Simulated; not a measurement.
# ZrGeTe: the cost of one run

Program: an electronic-structure code through its Python package. Level of theory: DFT LDA, all-electron LAPW. These are calculated values, not measurements.

### 1 The structure

It takes space group P4/nmm (No. 129, tetragonal). Conventional cell: a = 3.866 Å, b = 3.866 Å, c = 8.599 Å, α = 90.00°, β = 90.00°, γ = 90.00°. Around Zr (site symmetry 4mm) lie 4 Ge at 2.88 Å and 5 Te at 2.93 to 3.26 Å. Around Ge (site symmetry -4m2) lie 4 Ge at 2.73 Å and 4 Zr at 2.88 Å. Te (site symmetry 4mm) has 5 Zr at 2.93 to 3.26 Å as nearest neighbours.

No structure file is read: the coordinates are typed or built in the script.

### 2 The code

The input, lapw.py:

```python
'''ZrGeTe with all its electrons on LAPW.'''

import dft as az

system = (
    az.Lattice.from_parameters(3.866, 3.866, 8.599, alpha=90.0, beta=90.0, gamma=90.0)
    .atom('Zr', [0.0, 0.5, 0.249])
    .atom('Zr', [0.5, 0.0, 0.751])
    .atom('Ge', [0.0, 0.0, 0.0])
    .atom('Ge', [0.5, 0.5, 0.0])
    .atom('Te', [0.0, 0.5, 0.628])
    .atom('Te', [0.5, 0.0, 0.372])
)

calculation = (
    system.calculation()
    .occupations('cold')
    .functional('lda')
    .kpoints(9, 9, 4, center='gamma')
    .pseudopotentials('all_electron', lapw=True)
)
result = calculation.run(threads=1, backend='cpu')
rep = result.report

energy = rep['free_energy_ev']
print('F of the ZrGeTe cell: {:.6f} eV = {:.6f} Ry = {:.6f} Ha'.format(energy, energy / 13.605693, energy / 27.211386))
print('Fermi level {:.4f} eV, {} k-points, {} symmetry operations'.format(rep['fermi_energy_ev'], rep['n_kpoints'], rep['n_symmetry_ops']))

print('doubts on the final state:', rep['published_state_doubts'] or 'none')
print('warnings:', sorted({n['data']['kind'] for n in result.notices if n['data'].get('severity') in ('warning', 'doubt')}) or 'none')

errors = rep['lapw_basis_errors']
print(f'estimated basis error {1000 * errors["total_ev_per_atom"]:.3f} meV/atom, target {1000 * errors["basis_error_target_ev_per_atom"]:.3f}')
for sphere in errors['spheres']:
    print(f'  {sphere["species"]:2s} muffin-tin radius {sphere["muffin_tin_radius_ang"]:.3f} A, core shells {sphere["core_shells"]}')
```

### 3 Running it

Started as:

```
$ python lapw.py
```

Q: Estimate wall time and peak memory on 1 thread of Arm Neoverse V2, shared host.

About 2.3 min, with a peak of 1.3 GiB.
